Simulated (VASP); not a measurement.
# TiTe (F-43m) in VASP: a series of runs, part 2 of 2

VASP 6.6.1. Earlier steps stand in the parts before.

## Step 3: Relaxation of cell and atoms, r2SCAN

Contents of INCAR:

```
SYSTEM = TiTe
  PREC = Accurate
  ENCUT = 600
  EDIFF = 1E-6
  ISMEAR = 0
  SIGMA = 0.05
  LREAL = .False.
  LASPH = .True.
  NELM = 100
  ALGO = Normal
  ISIF = 3
  LWAVE = .False.
  LCHARG = .False.
  METAGGA = R2SCAN
  LMIXTAU = .True.
  IBRION = 2
  NSW = 40
  EDIFFG = -0.01
```

Contents of KPOINTS:

```
regular mesh
0
Gamma
  7 7 7
  0 0 0
```

Contents of POSCAR:

```
TiTe
1.0
    0.0000000000      3.3105989600      3.3105989600
    3.3105989600      0.0000000000      3.3105989600
    3.3105989600      3.3105989600      0.0000000000
Ti Te
1 1
Direct
    0.0000000000      0.0000000000      0.0000000000
    0.2500000000      0.2500000000      0.2500000000
```

Potentials or basis: VASP PAW PBE potentials, release 64 (Ti_sv, Te).

On the command line:

```sh
$ cat potpaw_PBE.64/Ti_sv/POTCAR potpaw_PBE.64/Te/POTCAR > POTCAR
$ mpirun -np 1 vasp_std > vasp.out
```

OUTCAR:

```text
SYSTEM = TiTe
   PREC = Accurate
   ENCUT = 600
   EDIFF = 1E-6
   ISMEAR = 0
   LREAL = .False.
   LASPH = .True.
   NELM = 100
   ISIF = 3
   METAGGA = R2SCAN
   IBRION = 2
   NSW = 40
   EDIFFG = -0.01

 ion  position               nearest neighbor table
   1  0.000  0.000  0.000-   2 2.87   2 2.87   2 2.87   2 2.87
   2  0.250  0.250  0.250-   1 2.87   1 2.87   1 2.87   1 2.87

  LATTYP: Found a face centered cubic cell.
 ALAT       =     6.6211979200

  Lattice vectors:

 A1 = (   0.0000000000,   3.3105989600,   3.3105989600)
 A2 = (   3.3105989600,   0.0000000000,   3.3105989600)
 A3 = (   3.3105989600,   3.3105989600,   0.0000000000)

Analysis of symmetry for initial positions (statically):
=====================================================================
 Subroutine PRICEL returns:
 Original cell was already a primitive cell.

 Routine SETGRP: Setting up the symmetry group for a
 face centered cubic supercell.

 Subroutine GETGRP returns: Found 24 space group operations
 (whereof 24 operations were pure point group operations)
 out of a pool of 48 trial point group operations.

The static configuration has the point symmetry T_d .

Analysis of symmetry for dynamics (positions and initial velocities):
=====================================================================
 Subroutine PRICEL returns:
 Original cell was already a primitive cell.

 Routine SETGRP: Setting up the symmetry group for a
 face centered cubic supercell.

 Subroutine GETGRP returns: Found 24 space group operations
 (whereof 24 operations were pure point group operations)
 out of a pool of 48 trial point group operations.

The dynamic configuration has the point symmetry T_d .

 Subroutine INISYM returns: Found 24 space group operations
 (whereof 24 operations are pure point group operations),
 and found     1 'primitive' translations

----------------------------------------------------------------------------------------

                                     Primitive cell

  volume of cell :      72.5688

  direct lattice vectors                    reciprocal lattice vectors
     0.000000000  3.310598960  3.310598960    -0.151030072  0.151030072  0.151030072
     3.310598960  0.000000000  3.310598960     0.151030072 -0.151030072  0.151030072
[... 100 lines left out ...]
     AMIX_MAG =   1.60;   BMIX_MAG =  1.00
  volume/ion in A,a.u.               =      36.28       244.86
  Fermi-wavevector in a.u.,A,eV,Ry     =   1.028606  1.943784 14.395379  1.058030
  Thomas-Fermi vector in A             =   2.162611
   LORBIT       =      0    0 simple, 1 ext, 2 COOP (PROOUT), +10 PAW based schemes
   METAGGA = R2SCAN    functional components
   LHFCALC =     F    Hartree Fock is set to
   AEXX    =    0.0000 exact exchange contribution
   IVDW    =     0    specifies the selected vdW correction
   LEPSILON=     F    determine dielectric tensor
   LRPA    =     F    only Hartree local field effects (RPA)
 conjugate gradient relaxation of ions
 non-spin polarized calculation
 Gauss-broadening in eV      SIGMA  =   0.05
  energy-cutoff  :      600.00
  volume of cell :       72.57
 maximum number of plane-waves:      2442
 NGX is ok and might be reduce to    40
   NGX = 19   NGY = 19   NGZ = 19

--------------------------------------- Ionic step        1  -------------------------------------------

 number of electron      17.9999998 magnetization

 Free energy of the ion-electron system (eV)
  ---------------------------------------------------
  ext. energy  EPLUGINS =         0.00000000
  ---------------------------------------------------
  free energy    TOTEN  =       -38.34126595 eV

  energy without entropy =      -38.32899271  energy(sigma->0) =      -38.33512933

 E-fermi :   4.3798     XC(G=0):  -8.6938

 val. band max:        4.3753666443   @ k =  -0.4286   0.4286   0.1429
 cond. band min:       4.3830460740   @ k =  -0.2857   0.1429   0.0000
 fundamental gap:      0.0076794297
 Fermi energy:         4.3797708088

 k-point     1 :       0.0000    0.0000    0.0000
  band No.  band energies     occupation
      1     -55.9756      2.00000
      2     -31.2026      2.00000
      3     -31.2026      2.00000
      4     -31.2026      2.00000
      5      -8.1502      2.00000
      6       1.0607      2.00000
      7       1.0607      2.00000
      8       1.0607      2.00000
      9       4.5314      0.00002
     10       4.5314      0.00002
     11       5.5775      0.00000
     12       6.6014      0.00000
     13       6.6014      0.00000
[... 373 lines left out ...]
--------------------------------------- Ionic step        3  -------------------------------------------

 number of electron      18.0000001 magnetization

 Free energy of the ion-electron system (eV)
  ---------------------------------------------------
  ext. energy  EPLUGINS =         0.00000000
  ---------------------------------------------------
  free energy    TOTEN  =       -38.66247008 eV

  energy without entropy =      -38.65314706  energy(sigma->0) =      -38.65780857

 E-fermi :   5.9125     XC(G=0):  -9.5103

 val. band max:        5.9083066404   @ k =  -0.2857   0.4286   0.1429
 cond. band min:       5.9126809869   @ k =  -0.2857   0.2857   0.0000
 fundamental gap:      0.0043743465
 Fermi energy:         5.9125430317

 k-point     1 :       0.0000    0.0000    0.0000
  band No.  band energies     occupation
      1     -54.1807      2.00000
      2     -29.4332      2.00000
      3     -29.4332      2.00000
      4     -29.4332      2.00000
      5      -7.2209      2.00000
      6       2.2644      2.00000
      7       2.2644      2.00000
      8       2.2644      2.00000
      9       6.0850      0.00000
     10       6.0850      0.00000
     11       7.8498      0.00000
     12       8.9823      0.00000
     13       8.9823      0.00000
[... 331 lines left out ...]
  FREE ENERGIE OF THE ION-ELECTRON SYSTEM (eV)
  ---------------------------------------------------
  free  energy   TOTEN  =       -38.6624700798 eV

  energy  without entropy=      -38.6531470587  energy(sigma->0) =      -38.65780857

 reached required accuracy - stopping structural energy minimisation
```

CONTCAR:

```text
TiTe
   1.00000000000000
     0.0000000000000000    3.1130089311899782    3.1130089311899782
     3.1130089311899782    0.0000000000000000    3.1130089311899782
     3.1130089311899782    3.1130089311899782    0.0000000000000000
  Ti              Te
     1     1
Direct
     0.0000000000000000    0.0000000000000000    0.0000000000000000
     0.2500000000000000    0.2500000000000000    0.2500000000000000

  0.00000000E+00  0.00000000E+00  0.00000000E+00
  0.00000000E+00  0.00000000E+00  0.00000000E+00
```

Wall time 2.9 min (1 thread of Intel Xeon 6975P-C (Granite Rapids), shared host); peak memory 0.28 GiB.

What came out:

```
Free energy                            : -38.6625 eV
Relaxed volume                         : 30.17 Å³/atom
Relaxed cell                           : a = 4.402 Å, b = 4.402 Å, c = 4.402 Å, α = 60.00°, β = 60.00°, γ = 60.00°
Space group after relaxing (to 0.05 Å) : F-43m (No. 216)
Energy gained by relaxing              : 160.6 meV/atom
Ionic steps                            : 3
Pressure after relaxing                : 0.0 GPa
Band gap on the k mesh                 : none (metal or under the smearing width)
```

The path:
```tsv
step	energy change (eV)	largest force (eV/Å)	pressure (GPa)	volume (Å³)
1	0.0000	0.0000	-7.14	72.57
2	-0.2812	0.0000	3.89	56.87
3	-0.3212	0.0000	0.01	60.34
```

Final structure:
```xyz
2
Lattice="0.0000 3.1130 3.1130 3.1130 0.0000 3.1130 3.1130 3.1130 0.0000" Properties=species:S:1:pos:R:3 pbc="T T T"
Ti    0.0000    0.0000    0.0000
Te    1.5565    1.5565    1.5565
```

Levels at points of the mesh, in eV from the Fermi level:
| k point | band 5 | band 6 | band 7 | band 8 | band 9 | band 10 | band 11 | band 12 | band 13 |
| --- | --- | --- | --- | --- | --- | --- | --- | --- | --- |
| (0.00, 0.00, 0.00) | -13.13 | -3.65 | -3.65 | -3.65 | 0.17 | 0.17 | 1.94 | 3.07 | 3.07 |

Caveat: the volume moved by over 15 % at a fixed basis, so the end points are rough; the PAW data sets were made with another functional, which shifts forces and pressure a little. Spin-orbit coupling is left out, which matters for the levels of Te.

## Step 4: The reference run

An earlier run on the cell as given: functional PBE; potentials or basis VASP PAW PBE potentials, release 64 (Ti_sv, Te); cutoff 520 eV; k mesh 7 × 7 × 7; occupations fermi-dirac, width 0.05 eV; no spin polarisation.

- Pressure: -6.2 GPa
- Band gap on the k mesh: none (metal or under the smearing width)

## Step 5: Summary

| task | level | cell | cutoff (eV) | smearing | gap on the mesh (eV) | pressure (GPa) |
| --- | --- | --- | --- | --- | --- | --- |
| electron localisation function | PBEsol | as given | 520 | gaussian 0.02 eV | none | -8.0 |
| relaxation of cell and atoms | r2SCAN | relaxed | 600 | gaussian 0.05 eV | none | 0.0 |
| single point | PBE | as given | 520 | fermi-dirac 0.05 eV | none | -6.2 |

Alike in all rows: potentials or basis VASP PAW PBE potentials, release 64 (Ti_sv, Te); no spin polarisation; k mesh 7 × 7 × 7.

Caveats: the PAW data sets were made with another functional, which shifts forces and pressure a little (some runs); the volume moved by over 15 % at a fixed basis, so the end points are rough (some runs).

Absolute energies hang on the potentials; compare differences alone.
